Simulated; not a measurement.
An input:

```yaml
crystal:
  lattice:
    - [0.0, 2.9872348922, 2.9872348922]
    - [2.9872348922, 0.0, 2.9872348922]
    - [2.9872348922, 2.9872348922, 0.0]
  atoms:
    - { symbol: Ti, position: [0.125, 0.125, 0.125] }
    - { symbol: Ti, position: [0.875, 0.875, 0.875] }
hamiltonian:
  xc: rpbe
  pseudopotentials:
    kind: paw
    paw:
      Ti: "pseudopotentials/Ti.paw"
basis:
  ecutwfc: 420
  fft_grid_basis: typed
kpoints:
  mp_grid: { grid: [11, 11, 11], shift: [0, 0, 0] }
magnetization:
  spin_polarized: false
scf:
  occupations: { method: fermi_dirac, width: 0.1 }
  lower_state_search: "off"
output:
  stress: true
```

Terminal output

```
Engine: dft, aarch64-unknown-linux-gnu
Pseudopotentials: kind: paw
Pseudopotential: Ti, paw, valence charge 12, recommended cutoff 420 eV (normal) 
Functional definition: RPBE
  parameter kappa = 0.804
  parameter beta = 0.06672455060314922
  exchange = rpbe_x(kappa = kappa, mu = beta*pi^2/3)
  correlation = pbe_c(beta = beta)
Crystal: 2 atoms, lattice volume = 53.314 Å³
Basis set: ecut = 420 eV, 1037 PW (Γ)
Bands: 16, of which v1, the nominal top of the filled ones, is band 12 counted from 1 (11 counted from 0)
Symmetry: 48 space group operations
Space group: Fd-3m (ITA 227), of the structure as read, at distance tolerance 3.8e-5 Å
k-points: 56 of 1331
Non-local potential: Ti, projectors of the file, l = 0: 3, l = 1: 2, l = 2: 3, l = 3: 1
PAW form: soft (Blöchl's): semilocal exchange-correlation on the pseudo side does not see the compensation charge
PAW frozen core: Ti, regenerated for the run's functional, and the local potential with it (the file was generated under x = pbe(κ = 0.804, μ = 0.2195149727645171), c = pbe(β = 0.06672455060314922))
PAW one-centre angular grid: Ti, 590 points (default); XC on 64 Gauss nodes
Initial density: superposition of atomic densities (neutral atoms: chi_scale 0, normalization atom), corrected by the library's trained network
Initial wavefunctions: pseudopotential atomic-orbital guess
Functional: x = rpbe, c = pbe(β = 0.06672455060314922)
SCF iter   1: F=—  HF=-5003.456777 eV  |F-HF|=—  |Δ(HF+E_count)|=         —  Δρ=3.96e-3  dr2=6.85e-3  ethr=1.77e-3  ⟨swp⟩=4.0  Hψ=3636  notcnv=0
SCF iter   2: F=—  HF=-5003.458435 eV  |F-HF|=—  |Δ(HF+E_count)|=   1.66e-3  Δρ=2.49e-3  dr2=3.24e-3  ethr=2.86e-5  ⟨swp⟩=1.9  Hψ=1489  notcnv=0
SCF iter   3: F=—  HF=-5003.459055 eV  |F-HF|=—  |Δ(HF+E_count)|=   6.20e-4  Δρ=4.37e-4  dr2=1.70e-4  ethr=1.35e-5  ⟨swp⟩=2.0  Hψ=1049  notcnv=0
SCF iter   4: F=—  HF=-5003.459036 eV  |F-HF|=—  |Δ(HF+E_count)|=   1.84e-5  Δρ=1.85e-4  dr2=2.07e-5  ethr=7.10e-7  ⟨swp⟩=2.0  Hψ=1616  notcnv=0
SCF iter   5: F=—  HF=-5003.459041 eV  |F-HF|=—  |Δ(HF+E_count)|=   4.53e-6  Δρ=1.03e-4  dr2=3.35e-6  ethr=8.62e-8  ⟨swp⟩=2.0  Hψ=1126  notcnv=0
SCF iter   6: F=—  HF=-5003.459043 eV  |F-HF|=—  |Δ(HF+E_count)|=   2.62e-6  Δρ=2.06e-5  dr2=2.80e-7  ethr=1.39e-8  ⟨swp⟩=2.3  Hψ=1404  notcnv=0
SCF iter   7: F=-5003.459044 eV  HF=-5003.459044 eV  |F-HF|=4.63e-9  |Δ(HF+E_count)|=   8.77e-8  Δρ=3.42e-6  dr2=5.25e-9  ethr=4.17e-10  ⟨swp⟩=4.0  Hψ=2809  notcnv=0
SCF 1 converged in 7 iterations: F = -5003.459044 eV  dr2 = 5.25e-9
SCF converged after 7 iterations
Free energy (F): -5003.459044 eV
Harris-Foulkes:  -5003.459044 eV  (|F-HF|=4.63e-9)
Internal energy: -5003.190465 eV  (E = F + TS)
E sigma→0 (E₀):  -5003.324754 eV
Entropy (-TS):   -0.268579 eV (-134.289 meV/atom)
Fermi energy:    7.565699 eV
--- Per-component energies (eV) ---
  E_band       = -449.183308
  E_kinetic    = 544.094645
  E_local      = -2371.997981  (includes V_loc(G=0)·N_el)
  E_nonlocal   = 21.939862
  E_hartree    = 970.900461
  E_xc         = -191.213185
  E_vxc        = -238.210360  (∫ρ·V_xc dr)
  E_paw        = -2107.223244  (= ΣΔE_a)
  E_vpaw       = -346.809466  (= ΣTr[D̂ρ^β])
  E_aug_tail   = 0.000246  (compensation charges beyond the density's cutoff)
  E_ewald      = -1869.586729
  E_core_change = -0.104540  (= ΣΔE_core)
  E_smearing   = -0.268579  (= −TS)
  E_closure    = -0.000000  (closes the sum)
  Σ components = -5003.459044   (vs F -5003.459044, Δ=0.00e0)
--- Stress (GPa, compression-positive) ---
       -1.649848      -0.000000      -0.000000
        0.000000      -1.649848       0.000000
       -0.000000      -0.000000      -1.649848
  P = ⅓ Tr σ = -1.6498 GPa (-16.498 kbar)
```

The RPBE equation of state behind this (2 atoms in its input) needed 1.1 s on 2 threads of Arm Neoverse V2. The host was shared, so the time is rough. The program was a development build.
